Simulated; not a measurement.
CsCl in the rocksalt structure

**The experiment.** The Crystallography Open Database holds a cell as deposited of cubic CsCl (space group Fm-3m), temperature not stated (1963): a = 7.020 Å, 43.24 Å³/atom.

Computed with an electronic-structure code (plane waves, PAW, 500 eV cutoff): r²SCAN, scalar-relativistic, no spin polarisation, 6×6×6 k-mesh, Gaussian smearing of 0.05 eV; PAW files: the program's generated set soft_2.

```
CELL_PARAMETERS angstrom
0.00000 3.50292 3.50292
3.50292 0.00000 3.50292
3.50292 3.50292 0.00000
ATOMIC_POSITIONS crystal
Cs 0.50000 0.50000 0.50000
Cl 0.00000 0.00000 0.00000
```

The start was a prototype's sites filled with these elements; the Crystallography Open Database holds the compound in this structure.

The cell above was scaled in volume, its shape and atoms being fixed by the lattice's symmetry. Energies are counted from the cell above.

The cell is relaxed to zero pressure at this level.

```tsv
V (Å³/atom)	ΔE (meV/atom)	P from the stress (GPa)
41.263	3.39	0.65
42.123	0.82	0.31
42.983	0.00	0.00
43.842	0.71	-0.26
44.702	2.78	-0.50
45.991	8.08	-0.81
```

Q: Do the energies and the pressures agree? Compare −ΔE/ΔV between neighbouring points (1 meV/Å³ = 0.1602 GPa) with the mean of their pressures.

A: 
| interval (Å³/atom) | −ΔE/ΔV (GPa) | mean P (GPa) |
| --- | --- | --- |
| 41.26 to 42.12 | 0.5 | 0.5 |
| 42.12 to 42.98 | 0.2 | 0.2 |
| 42.98 to 43.84 | -0.1 | -0.1 |
| 43.84 to 44.70 | -0.4 | -0.4 |
| 44.70 to 45.99 | -0.7 | -0.7 |
They differ by 0.00 GPa at most.

Q: What do the two routes give for V0, B0 and B0′?

A: A third-order Birch–Murnaghan fit of the energies: V0 = 43.00 Å³/atom, B0 = 14.3 GPa, B0′ = 5.2. A polynomial of P in ln V, with B = −dP/d ln V at P = 0: V0 = 43.00 Å³/atom, B0 = 14.3 GPa, B0′ = 5.2.

B0·V0 = 14.3 GPa × 43.00 Å³ = 3.83 eV/atom sets the scale: near the minimum ΔE ≈ ½ B0 V0 x², with x = V/V0 − 1, and a pressure of 0.14 GPa squeezes the volume by about 1 %. At the ends of the curve: x = −4.0 % predicts 3.1 meV/atom and the run gives 3.4; x = +7.0 % predicts 9.3 meV/atom and the run gives 8.1. Compression costs more and expansion less than the parabola says, since the crystal stiffens as it shrinks; B0′ measures that.

**Against experiment.** r²SCAN gives 7.006 Å and 42.98 Å³/atom, −0.6 % in volume (−0.2 % in length) from the database's cell. The static lattice lacks zero-point motion and thermal expansion, roughly 2.0 to 5.1 % in volume at 300 K (room temperature assumed) by Grüneisen's rule, γ·3k_BT/(B0·V0) with γ of 1 to 2.5; that can cover the miss.

 Spin–orbit coupling, which matters for such heavy elements, is left out.

Time and hardware: 6 of the runs behind this (r2SCAN single point; inputs of 2 atoms) needed 1.8 to 9.7 s of wall time each (median 2 s), on 2 threads of Arm Neoverse V2. Launch command: `dft run input.yaml --threads 2 --pin off --max-ram 2662MiB --backend cpu --events-out ev --progress --plain --runs-dir out`. The hosts were shared with other jobs. The program was a development build.
